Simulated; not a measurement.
EuF2: input and output

Input file of the program:

```yaml
crystal:
  lattice:
    - [0.0, 2.9851365, 2.9851365]
    - [2.9851365, 0.0, 2.9851365]
    - [2.9851365, 2.9851365, 0.0]
  atoms:
    - { symbol: Eu, position: [0.0, 0.0, 0.0], spin: 7.0 }
    - { symbol: F, position: [0.25, 0.25, 0.25] }
    - { symbol: F, position: [0.75, 0.75, 0.75] }
kpoints:
  mp_grid: { grid: [7, 7, 7], shift: [0, 0, 0] }
  band_path:
    path:
      - [0.0, 0.0, 0.0]
      - [0.5, 0.0, 0.5]
      - [0.625, 0.25, 0.625]
      - [0.375, 0.375, 0.75]
      - [0.0, 0.0, 0.0]
      - [0.5, 0.5, 0.5]
      - [0.5, 0.25, 0.75]
      - [0.5, 0.0, 0.5]
    npoints: 8
magnetization:
  spin_polarized: true
scf:
  occupations: { method: fermi_dirac }
  lower_state_search: "off"
  max_iter: 200
hamiltonian:
  pseudopotentials: { kind: paw }
  xc: pbe
  hubbard:
    projectors: all-electron-ortho-atomic
    sites: [{ species: Eu, l: f, u_eff: 2.82 }]
basis:
  ecutwfc: 420
  fft_grid_basis: typed
output:
  forces: true
  stress: true
  eigenvalues: true
  bader: true
  populations: true
  elf: true
  write_potential: true
  volumetric_format: npy
  dos:
    e_range: [-12, 8]
    de: 0.05
    projected: { site_lists: { Eu: [Eu], F: [F] } }
checkpoint:
  read: saved_state
```

The run starts from an earlier solution of this cell. Magnetic state (reached from a saved solution, and it need not be the lowest): Eu1 up.

Output (shortened):

```
Magnetization: 7.0000 μB (19.0000 up, 12.0000 down)
Absolute magnetization: 7.0500 μB (∫|ρ↑−ρ↓|, with the PAW one-centre terms)
Spin contamination: 0.0052 ħ² per cell (⟨S²⟩ above its minimum at these occupations)
Per-site moments (μB) at R_I (Å): [(6.7934, 1.0664), (-0.0039, 1.0664), (-0.0039, 1.0664)]
Free energy (F): -10388.8712 eV
Harris-Foulkes:  -10388.8712 eV  (|F-HF|=8.47e-9)
Internal energy: -10388.8707 eV  (E = F + TS)
E sigma→0 (E₀):  -10388.8710 eV
Entropy (-TS):   -0.0005 eV (-0.182 meV/atom)
Fermi energy:    10.0272 eV
--- Stress (GPa, compression-positive) ---
       -2.2706       0.0000       0.0000
        0.0000      -2.2706       0.0000
        0.0000       0.0000      -2.2706
  P = ⅓ Tr σ = -2.2706 GPa (-22.706 kbar)
--- Löwdin populations: 3 sites ---
  site symbol       q [e]    m [muB]
     0     Eu     16.0769     7.0066
     1      F      7.4386    -0.0061
     2      F      7.4386    -0.0061
  spilling = 0.0015 (of n_electrons = 31.0000)
--- Bader charges: 3 sites ---
  site symbol  charge [e]  shift [e]    m [muB]
     0     Eu      1.6809     0.0000     6.9626
     1      F     -0.8404     0.0000     0.0187
     2      F     -0.8404     0.0000     0.0187
```

Origin: a known structure type with other elements, at an estimated volume, so it need not be a known compound.

Cost: the run behind this (3 atoms in its input) took 12 s on one thread (processor not recorded). The program was a development build.
